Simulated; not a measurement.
## N started at a second open point in β-Si3N4, 43 atoms, charge +1 (first site at 0.879, 0.486, 0.417 in fractions of the cell)

All numbers come from an electronic-structure code (PAW, plane waves, no spin–orbit coupling) at the single k point (¼, ¼, ¼) without its symmetry partners. The atoms were relaxed with PBEsol in a fixed cell; other functionals are single points on those atoms unless said otherwise. The valence top and gap of the host come from its small cell on a dense mesh, with the band extrema sought between the mesh points, lined up by the mean potential, PBEsol gap 4.19 eV, HSE06 gap 5.76 eV. The charge correction uses an assumed dielectric constant of 8.

Cell: a = 7.625 Å, b = 7.625 Å, c = 8.731 Å, α = 90.00°, β = 90.00°, γ = 120.00°.

Nearest atoms after relaxation, from the placed atom (for vacancies from the middle of the vacant sites): N at 1.39 Å, Si at 1.77 Å, N at 2.08 Å, N at 2.13 Å, Si at 2.35 Å, Si at 2.37 Å, Si at 2.45 Å, Si at 2.46 Å.

Chemical potentials μ are those of reference phases of the elements at zero temperature by the same functional (the usual solids, diamond for C, grey Sn, and the molecules H2, N2, O2, F2, Cl2, Br2 and S8).

| functional | E(defect) − E(host) − Σ nμ + q·E_VBM (eV) | monopole (eV) | alignment (eV) | formation energy at E_F = VBM (eV) | moment (μB) | wall time, shared host |
| --- | --- | --- | --- | --- | --- | --- |
| PBEsol | 4.89 | 0.33 | 0.09 | 5.31 | 0 (no spin) | 10 s on NVIDIA GB300 (relaxation) |

Question: Estimate the formation energy and moment that HSE06 gives on these atoms.

Answer: 5.50 eV at E_F = VBM (5.06 eV before the monopole term 0.33 eV and the alignment 0.11 eV), moment 0 (no spin).

HSE06 one-electron levels near the gap (the ten most localised at most), from the host's valence top, not corrected for the charge's images:

```csv
level (eV),spin,filling,atoms sharing it,element of the atom with most weight
-0.27,both,2.00,15.4,spread
2.16,both,0.00,4.0,N
```

All elements are taken at their own reference at once; growth conditions shift these energies, within the limits that competing phases set.

One k point and a cell of this size can leave errors of several tenths of an eV in such numbers.
